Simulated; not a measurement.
Elements on the sites of an ideal fluorite lattice, at a guessed lattice constant:

```yaml
crystal:
  lattice:
    - [4.91989, 2.45995, -2.45995]
    - [2.45995, 4.91989, 2.45995]
    - [4.91989, -2.45995, 2.45995]
  atoms:
    - { symbol: N, position: [0.20833, 0.33333, 0.37500] }
    - { symbol: O, position: [0.45833, 0.33333, 0.62500] }
    - { symbol: O, position: [0.79167, 0.66667, 0.62500] }
    - { symbol: O, position: [0.95833, 0.33333, 0.12500] }
    - { symbol: O, position: [0.29167, 0.66667, 0.12500] }
    - { symbol: O, position: [0.62500, 0.00000, 0.12500] }
    - { symbol: O, position: [0.12500, 0.00000, 0.62500] }
    - { symbol: O, position: [0.37500, 0.00000, 0.87500] }
    - { symbol: O, position: [0.70833, 0.33333, 0.87500] }
    - { symbol: O, position: [0.87500, 0.00000, 0.37500] }
    - { symbol: O, position: [0.54167, 0.66667, 0.37500] }
    - { symbol: O, position: [0.04167, 0.66667, 0.87500] }
    - { symbol: Ti, position: [0.83333, 0.33333, 0.50000] }
    - { symbol: Ti, position: [0.33333, 0.33333, 0.00000] }
    - { symbol: Sn, position: [0.66667, 0.66667, 0.00000] }
    - { symbol: Ta, position: [0.50000, 0.00000, 0.50000] }
    - { symbol: Ta, position: [0.16667, 0.66667, 0.50000] }
    - { symbol: Bi, position: [0.00000, 0.00000, 0.00000] }
```

Cell and atoms were relaxed without symmetry on coarser meshes and computed once more. Level of theory: DFT PBE, scalar-relativistic, plane waves, PAW.

Settings: cutoff 420 eV, Γ-centred mesh 5×4×4 on the computed 18-atom cell, Gaussian smearing of 0.02 eV; no spin polarisation.

The relaxation ran on 2×2×2 (shifted) k points with a smearing of 0.1 eV, from sites shaken by 0.02 Å.

What does the relaxation give?

A volume of 11.25 Å³/atom and a gap on the mesh of 2.34 eV. It lies 2.19 eV/atom below the elements' standard states (static lattices, no corrections for gases). The atoms leave their sites by 0.53 Å (root mean square) and 0.99 Å at most, and the cell stretches by up to 5.2 % at fixed volume, so the lattice hasn't survived.

```yaml
crystal:
  lattice:
    - [5.15062, 2.64470, -2.32459]
    - [2.80706, 5.14615, 2.64484]
    - [5.28179, -2.46687, 2.76475]
  atoms:
    - { symbol: N, position: [0.21317, 0.37280, 0.32244] }
    - { symbol: O, position: [0.50659, 0.32029, 0.52638] }
    - { symbol: O, position: [0.93200, 0.51203, 0.67609] }
    - { symbol: O, position: [0.91392, 0.36832, 0.15159] }
    - { symbol: O, position: [0.31348, 0.74978, 0.19312] }
    - { symbol: O, position: [0.58223, 0.97540, 0.12677] }
    - { symbol: O, position: [0.07191, 0.04773, 0.56578] }
    - { symbol: O, position: [0.40571, 0.00807, 0.80912] }
    - { symbol: O, position: [0.59142, 0.38170, 0.91309] }
    - { symbol: O, position: [0.84487, 0.88040, 0.39930] }
    - { symbol: O, position: [0.51933, 0.69035, 0.50741] }
    - { symbol: O, position: [0.09984, 0.64987, 0.85948] }
    - { symbol: Ti, position: [0.85687, 0.38342, 0.47327] }
    - { symbol: Ti, position: [0.32665, 0.31359, 0.01182] }
    - { symbol: Sn, position: [0.67148, 0.66502, 0.97128] }
    - { symbol: Ta, position: [0.45776, 0.04378, 0.47436] }
    - { symbol: Ta, position: [0.19415, 0.65122, 0.50448] }
    - { symbol: Bi, position: [0.98645, 0.99711, 0.00951] }
```

Spin-orbit coupling is left out, which matters for the bands of heavy elements. The gap is read on a mesh, which can miss the band edges, so it can be too wide.

Cost: 2 runs of about 11 core-minutes in all (earlier runs that led there not counted), on Arm Neoverse V2 (shared hosts).